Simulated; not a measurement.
**Relaxation of CuF2, rutile type**

The start is CuF2, rutile type, a known structure type filled with other elements, at an estimated volume. Where does it settle when we relax the atoms in a fixed cell, and what is it like there?

All numbers below are computed with an electronic-structure code (DFT, PBE, collinear spin, plane waves, PAW).

**1. The cell**

The structure is tetragonal, space group P4_2/mnm (No. 136). Conventional cell: a = 4.814 Å, b = 4.814 Å, c = 3.165 Å, α = 90.00°, β = 90.00°, γ = 90.00°. Cu (site symmetry mmm) is surrounded by 6 F at 2.07 Å. F (site symmetry m2m) is surrounded by 3 Cu at 2.07 Å.

Structure file:

```cif
data_structure
_symmetry_space_group_name_H-M 'P 1'
_symmetry_Int_Tables_number 1
_cell_length_a 4.8142
_cell_length_b 4.8142
_cell_length_c 3.1646
_cell_angle_alpha 90.000
_cell_angle_beta 90.000
_cell_angle_gamma 90.000
_cell_volume 73.34
loop_
_atom_site_label
_atom_site_type_symbol
_atom_site_fract_x
_atom_site_fract_y
_atom_site_fract_z
_atom_site_occupancy
Cu1 Cu 0.00000 0.00000 0.00000 1
Cu2 Cu 0.50000 0.50000 0.50000 1
F1 F 0.30400 0.30400 0.00000 1
F2 F 0.69600 0.69600 0.00000 1
F3 F 0.80400 0.19600 0.50000 1
F4 F 0.19600 0.80400 0.50000 1
```

The first density is read from a saved solution for the starting cell.

**2. Relaxing**

Contents of input.yaml:

```yaml
crystal:
  lattice:
    - [4.81416183, 0.0, 0.0]
    - [0.0, 4.81416183, 0.0]
    - [0.0, 0.0, 3.16459735]
  atoms:
    - { symbol: Cu, position: [0.0, 0.0, 0.0], spin: 1.0 }
    - { symbol: Cu, position: [0.5, 0.5, 0.5], spin: 1.0 }
    - { symbol: F, position: [0.304, 0.304, 0.0] }
    - { symbol: F, position: [0.696, 0.696, 0.0] }
    - { symbol: F, position: [0.804, 0.196, 0.5] }
    - { symbol: F, position: [0.196, 0.804, 0.5] }
kpoints:
  mp_grid: { grid: [5, 5, 7], shift: [0, 0, 0] }
magnetization:
  spin_polarized: true
scf:
  occupations: { method: fermi_dirac, width: 0.0534 }
  lower_state_search: "off"
hamiltonian:
  pseudopotentials: { kind: paw }
  xc: pbe
basis:
  ecutwfc: 420
  fft_grid_basis: typed
relax:
  max_steps: 80
output:
  forces: true
  stress: true
  eigenvalues: true
  bader: true
  populations: true
  elf: true
  write_potential: true
  volumetric_format: npy
  dos:
    e_range: [-12, 8]
    de: 0.05
    projected: { site_lists: { Cu: [Cu], F: [F] } }
  write_density: true
checkpoint:
  read: saved_state
```

Run with:

```
dft run input.yaml --threads 2 --pin off --max-ram 4096MiB --backend cpu --events-out ev --progress --plain --runs-dir out
```

Log, shortened:

```text
Warning: output.stress: scf.convergence.dr2_threshold = 1e-7 eV (the SCF's general default) is looser than the 6e-10 eV advised for a printed stress (1e-10 eV for each atom of the cell: 6). What an SCF threshold leaves in a stress goes as its square root, and in the free energy as the [...]
Warning: checkpoint.read: basis.xc_grid differs: saved 1, current 2 (points along each axis for each point of the dense box; where the key is left out runs that use forces, runs that use the stress, dielectric runs by a finite field, finite-displacement phonons, runs of [...]
Warning: RAYON_NUM_THREADS=2 ignored (pool sized by the plan → 2); use --threads N
[...]
Pseudopotentials: kind: paw
Pseudopotential: Cu, paw, valence charge 19, recommended cutoff 420 eV (normal), Cu.paw
Pseudopotential: F, paw, valence charge 7, recommended cutoff 420 eV (normal), F.paw
Functional definition: PBE
[...]
Crystal: 6 atoms, lattice volume = 73.343 Å³
Basis set: ecut = 420 eV, 1431 PW (Γ), exchange–correlation on 72×72×48 points (8 copies of the dense FFT grid, shifted against one another)
Bands: 41, of which v1, the nominal top of the filled ones, is band 33 counted from 1 (32 counted from 0)
Symmetry: 16 space group operations
Space group: P42/mnm (ITA 136), of the structure as read, at distance tolerance 4.2e-5 Å
Magnetic group: BNS 136.495 (UNI 1155), of the structure as read, at distance tolerance 4.2e-5 Å
k-points: 24 of 175
[...]
Starting moments: Σ|m| = 2 μB on 2 of 6 sites; this step starts from the density that it was given
[...]
SCF iter   1: F=—  HF=-16481.394158 eV  |F-HF|=—  |Δ(HF+E_count)|=         —  Δρ=1.15e-2 (↑7.54e-3 ↓1.15e-2)  dr2=1.32e-2  dr2_m=1.07e-2  M=2.000 μB ∫|m|=2.087 μB  β_m=1.00  ethr=1.98e-5  ⟨swp⟩=2.0  Hψ=10333  notcnv=0
[...]
spin-set hold released at iteration 7 (site moments contracting): the magnetisation degrees of freedom join the quasi-Newton model from the next iteration; the mixer history was flushed
[...]
relax step   1: F+E_penalty+E_count = -16481.66364807 eV  Δ(F+E_penalty+E_count) = +0.000e0 eV  max|allowed force component| = 8.688e-2 eV/Å  Δτ_max = 0.0000 Å  (11 SCF iters, accepted)
[...]
relax step   2: F+E_penalty+E_count = -16481.66551559 eV  Δ(F+E_penalty+E_count) = -1.868e-3 eV  max|allowed force component| = 8.005e-2 eV/Å  Δτ_max = 0.0040 Å  (5 SCF iters, dr2 threshold 4.72e-7 eV, accepted)
[...]
SCF iter   4: F=—  HF=-16481.673308 eV  |F-HF|=—  |Δ(HF+E_count)|=   6.57e-5  Δρ=5.11e-4 (↑2.46e-4 ↓5.11e-4)  dr2=1.96e-4  dr2_m=2.79e-5  M=2.000 μB ∫|m|=2.068 μB  β_m=0.51  ethr=5.60e-7  ⟨swp⟩=2.0  Hψ=3045  notcnv=0  defer=123
```

**3. The log goes on**

The log, continued, shortened:

```text
SCF iter   5: F=—  HF=-16481.673302 eV  |F-HF|=—  |Δ(HF+E_count)|=   6.74e-6  Δρ=2.13e-4 (↑1.09e-4 ↓2.13e-4)  dr2=3.90e-5  dr2_m=3.96e-6  M=2.000 μB ∫|m|=2.069 μB  β_m=0.42  ethr=2.97e-7  ⟨swp⟩=2.0  Hψ=2911  notcnv=0  defer=123
[...]
relax step   3: F+E_penalty+E_count = -16481.67329236 eV  Δ(F+E_penalty+E_count) = -7.777e-3 eV  max|allowed force component| = 3.067e-2 eV/Å  Δτ_max = 0.0459 Å  (9 SCF iters, dr2 threshold 4.01e-7 eV, accepted)
[...]
relax step   4: F+E_penalty+E_count = -16481.67417915 eV  Δ(F+E_penalty+E_count) = -8.868e-4 eV  max|allowed force component| = 6.025e-4 eV/Å  Δτ_max = 0.0102 Å  (7 SCF iters, dr2 threshold 1.38e-7 eV, accepted)
[...]
relax step   5: F+E_penalty+E_count = -16481.67417916 eV  Δ(F+E_penalty+E_count) = -1.717e-9 eV  max|allowed force component| = 6.061e-4 eV/Å  Δτ_max = 0.0000 Å  (2 SCF iters, accepted)
SCF converged after 2 iterations
[...]
    - { symbol: F, position: [0.6901737008859623, 0.6901737008859623, -2.3520765155410217e-34] }
    - { symbol: F, position: [0.8098262991140376, 0.19017370088596242, 0.5] }
    - { symbol: F, position: [0.19017370088596242, 0.8098262991140376, 0.5] }
--- Löwdin populations: 6 sites ---
  site symbol       q [e]    m [muB]
     0     Cu     17.6738     0.6870
     1     Cu     17.6738     0.6870
     2      F      7.5968     0.1533
     3      F      7.5968     0.1533
     4      F      7.5968     0.1533
     5      F      7.5968     0.1533
  spilling = 0.004017 (of n_electrons = 66.000000)
--- Bader charges: 6 sites ---
  site symbol  charge [e]  shift [e]    m [muB]
     0     Cu      1.3400     0.0031     0.7345
     1     Cu      1.3400     0.0031     0.7345
     2      F     -0.6700     0.0016     0.1327
     3      F     -0.6700     0.0016     0.1327
     4      F     -0.6700     0.0016     0.1327
     5      F     -0.6700     0.0016     0.1327
  estimated error of the sums over rays = 1.4e-4 e
```

Wall time 67 s (2 threads of Intel Xeon Platinum 8259CL at 2.50GHz (Skylake/Cascade Lake), shared host); peak memory 0.46 GiB.

The steps of the relaxation:

| step | energy from step 1 (eV/cell) | largest force component (eV/Å) |
| --- | --- | --- |
| 1 | 0.0000 | 0.0869 |
| 2 | -0.0019 | 0.0801 |
| 3 | -0.0096 | 0.0307 |
| 4 | -0.0105 | 0.0006 |
| 5 | -0.0105 | 0.0006 |

Step 1 is the start. Step 5 solves the same geometry again.

The largest move, 0.04 Å, is shared by several atoms, F4 among them.

**4. Total and projected density of states**

States per cell by energy window, from dos.tsv and pdos.tsv (tetrahedra; eV from the Fermi level):

| from | to | total | up | down | Cu d | F p |
| --- | --- | --- | --- | --- | --- | --- |
| -7.0 | -6.0 | 1.73 | 1.26 | 0.48 | 0.16 | 1.37 |
| -6.0 | -5.0 | 5.96 | 3.42 | 2.54 | 1.10 | 4.59 |
| -5.0 | -4.0 | 8.21 | 3.71 | 4.50 | 1.28 | 6.76 |
| -4.0 | -3.0 | 6.74 | 3.25 | 3.48 | 0.94 | 5.75 |
| -3.0 | -2.0 | 3.24 | 2.25 | 0.99 | 1.86 | 1.35 |
| -2.0 | -1.0 | 11.95 | 6.23 | 5.71 | 10.06 | 1.74 |
| -1.0 | 0.0 | 4.06 | 1.88 | 2.18 | 2.93 | 1.03 |
| 0.0 | 1.0 | 2.11 | 0.00 | 2.11 | 1.48 | 0.61 |
| 1.0 | 2.0 | 0.00 | 0.00 | 0.00 | 0.00 | 0.00 |
| 2.0 | 3.0 | 0.00 | 0.00 | 0.00 | 0.00 | 0.00 |
| 3.0 | 4.0 | 0.12 | 0.07 | 0.05 | 0.00 | 0.01 |
| 4.0 | 5.0 | 0.38 | 0.20 | 0.17 | 0.00 | 0.04 |

**5. Populations, charges, moments**

By element, from the tables in the log (a charge is positive for electrons lost): Löwdin charges also hold the electrons that the projection spills.

| element | atoms | Bader charge (e) | Bader volume (Å³) | Löwdin charge (e) | Bader moment, size (μB) |
| --- | --- | --- | --- | --- | --- |
| Cu | 2 | +1.34 | 9.7 | +1.33 | 0.73 |
| F | 4 | -0.67 | 13.5 | -0.60 | 0.13 |

The Löwdin projection spills 0.4 % of the electrons and depends on the orbitals chosen; where it disagrees with Bader's partition, neither is an observable.

The main site moments: Cu1 up, Cu2 up.

**6. Real-space fields**

Maps in the plane spanned by a and b at height 0.000 along c (axes of the input's cell), one cell: a runs left to right (15 points from zero), b bottom to top (15 points), 90° apart. Near the nuclei they are pseudo-fields.

Valence density. Values in e/Å³, 15 rows by 15 columns:
```
26.70 11.40  1.78  0.25  0.07  0.03  0.02  0.02  0.04  0.07  0.11  0.15  0.29  1.69 11.30
 3.04  1.78  0.46  0.14  0.06  0.03  0.02  0.04  0.11  0.28  0.49  0.49  0.36  0.50  1.69
 0.33  0.25  0.14  0.08  0.04  0.03  0.03  0.09  0.34  1.25  2.90  2.45  0.95  0.36  0.29
 0.09  0.07  0.06  0.04  0.03  0.03  0.04  0.15  0.72  4.09 10.90  8.78  2.45  0.49  0.15
 0.04  0.03  0.03  0.03  0.03  0.03  0.05  0.17  0.81  4.65 12.10 10.90  2.90  0.49  0.11
 0.02  0.02  0.02  0.03  0.04  0.05  0.07  0.14  0.48  1.84  4.65  4.09  1.25  0.28  0.07
 0.02  0.02  0.04  0.09  0.15  0.17  0.14  0.13  0.21  0.48  0.81  0.72  0.34  0.11  0.04
 0.02  0.04  0.11  0.34  0.72  0.81  0.48  0.21  0.13  0.14  0.17  0.15  0.09  0.04  0.02
 0.02  0.07  0.28  1.25  4.09  4.65  1.84  0.48  0.14  0.07  0.05  0.04  0.03  0.02  0.02
 0.04  0.11  0.49  2.90 10.90 12.10  4.65  0.81  0.17  0.05  0.03  0.03  0.03  0.03  0.03
 0.09  0.15  0.49  2.45  8.78 10.90  4.09  0.72  0.15  0.04  0.03  0.03  0.04  0.06  0.07
 0.33  0.29  0.36  0.95  2.45  2.90  1.25  0.34  0.09  0.03  0.03  0.04  0.08  0.14  0.25
 3.04  1.69  0.50  0.36  0.49  0.49  0.28  0.11  0.04  0.02  0.03  0.06  0.14  0.46  1.78
26.70 11.30  1.69  0.29  0.15  0.11  0.07  0.04  0.02  0.02  0.03  0.07  0.25  1.78 11.40
70.30 26.70  3.04  0.33  0.09  0.04  0.02  0.02  0.02  0.02  0.04  0.09  0.33  3.04 26.70
```

Spin density. Values in e/Å³, 15 rows by 15 columns:
```
1.09 0.42 0.00 0.00 0.00 0.00 0.00 0.00 0.00 0.00 0.00 0.00 0.00 0.11 0.58
0.03 0.00 0.00 0.00 0.00 0.00 0.00 0.00 0.00 0.00 0.00 0.00 0.00 0.03 0.11
0.00 0.00 0.00 0.00 0.00 0.00 0.00 0.00 0.00 0.00 0.03 0.05 0.01 0.00 0.00
0.00 0.00 0.00 0.00 0.00 0.00 0.00 0.00 0.00 0.02 0.09 0.32 0.05 0.00 0.00
0.00 0.00 0.00 0.00 0.00 0.00 0.00 0.00 0.01 0.15 0.42 0.09 0.03 0.00 0.00
0.00 0.00 0.00 0.00 0.00 0.00 0.00 0.00 0.01 0.06 0.15 0.02 0.00 0.00 0.00
0.00 0.00 0.00 0.00 0.00 0.00 0.00 0.00 0.00 0.01 0.01 0.00 0.00 0.00 0.00
0.00 0.00 0.00 0.00 0.00 0.01 0.01 0.00 0.00 0.00 0.00 0.00 0.00 0.00 0.00
0.00 0.00 0.00 0.00 0.02 0.15 0.06 0.01 0.00 0.00 0.00 0.00 0.00 0.00 0.00
0.00 0.00 0.00 0.03 0.09 0.42 0.15 0.01 0.00 0.00 0.00 0.00 0.00 0.00 0.00
0.00 0.00 0.00 0.05 0.32 0.09 0.02 0.00 0.00 0.00 0.00 0.00 0.00 0.00 0.00
0.00 0.00 0.00 0.01 0.05 0.03 0.00 0.00 0.00 0.00 0.00 0.00 0.00 0.00 0.00
0.03 0.11 0.03 0.00 0.00 0.00 0.00 0.00 0.00 0.00 0.00 0.00 0.00 0.00 0.00
1.09 0.58 0.11 0.00 0.00 0.00 0.00 0.00 0.00 0.00 0.00 0.00 0.00 0.00 0.42
3.36 1.09 0.03 0.00 0.00 0.00 0.00 0.00 0.00 0.00 0.00 0.00 0.00 0.03 1.09
```

Atoms within 0.2 Å of the plane, in fractions of a and b: Cu at (1.00, 0.00), F at (0.31, 0.31), F at (0.69, 0.69).

**7. Outcome**

| quantity | value |
| --- | --- |
| moves | 3 |
| energy gained | 1.8 meV/atom |
| largest move | 0.04 Å (F) |
| space group (0.01 Å), before / after | P4_2/mnm / P4_2/mnm |
| pressure left in the fixed cell | -2.6 GPa |
| character | half-metal |
| density of states, mean within 0.25 eV of the Fermi level | 2.3 per eV per cell |
| gap of spin up | 3.20 eV |
| Bader charges | Cu +1.34, F -0.67 e |
| net moment | 2.00 μB per cell |
| largest moment | 0.73 μB on Cu (Bader basin) |

In words: In the fixed cell the largest move of an atom is 0.04 Å; the energy fell by 1.8 meV per atom. The fixed cell still holds a mean pressure of -2.6 GPa, so it would shrink if let free. With 16 symmetry operations imposed, the end may be a saddle point towards distortions that break them. It is a half-metal: only one spin has states at the Fermi level; within 0.25 eV of the Fermi level the density of states averages 2.3 per eV per cell, mostly Cu d (71 %) and F p (27 %). By Bader's partition Cu gives up most (+1.34 e) and F takes most (-0.67 e). Spin sits mostly on Cu (0.73 μB); the arrangement is parallel, with 2.00 μB net per cell.

Keep in mind: a 3d oxide or halide that comes out metallic without a U or exact exchange, which may be an insulator in nature; one start, so the state may not be the lowest; the SCF threshold is loose for a stress.
